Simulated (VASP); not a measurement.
A run of VASP 6.6.1 is set up as follows.

File INCAR:

```
  ALGO = Normal
  EDIFF = 1E-7
  ENCUT = 520
  GGA = PS
  ISIF = 2
  ISMEAR = 1
  KPAR = 2
  LASPH = True
  LCHARG = True
  LREAL = False
  LVHAR = True
  LWAVE = False
  NBANDS = 54
  NELM = 80
  PREC = Accurate
  SIGMA = 0.1
```

Contents of KPOINTS:

```
k-points
0
Gamma
  16 16 4
```

The input POSCAR:

```
Sc                                      
1.0
    3.2731408400      0.0000000000      0.0000000000
   -1.6365704200      2.8346231400      0.0000000000
    0.0000000000      0.0000000000     20.4375987754
  Sc            
     8
Direct
     0.0000000000000000    0.0000000000000000    0.0008906543220008
     0.3333330000000032    0.6666669999999968    0.1250000000000000
     0.0000000000000000    0.0000000000000000    0.2491093456779992
     0.3333330000000032    0.6666669999999968    0.3750000000000000
     0.6666669999999968    0.3333330000000032    0.5008906543220008
     0.3333330000000032    0.6666669999999968    0.6250000000000000
     0.6666669999999968    0.3333330000000032    0.7491093456779992
     0.3333330000000032    0.6666669999999968    0.8750000000000000
```

Potentials or basis: VASP PAW PBE potentials, release 64 (Sc_sv).

Command:

```console
$ cat potpaw_PBE.64/Sc_sv/POTCAR > POTCAR
$ mpirun -np 2 vasp_std > vasp.out
```

Q: What does it give for the largest force?

A: 0.004 eV/Å.

Q: Estimate the pressure.

A: -0.3 GPa.

Q: Estimate the band gap on the k mesh.

A: None (metal or under the smearing width).

Forces on the atoms (eV/Å):
```
Sc   0.000  0.000  0.004
Sc   0.000  0.000  0.000
Sc   0.000  0.000 -0.004
Sc   0.000  0.000  0.000
Sc   0.000  0.000  0.004
Sc   0.000  0.000  0.000
Sc   0.000  0.000 -0.004
Sc   0.000  0.000  0.000
```

Caveat: the PAW data sets were made with another functional, which shifts forces and pressure a little.

Timing: the PBEsol single point behind this (8 atoms in its input) took 4.5 min of wall time on 2 MPI ranks of Intel Xeon 6975P-C (Granite Rapids). The host was shared, so the time is rough.
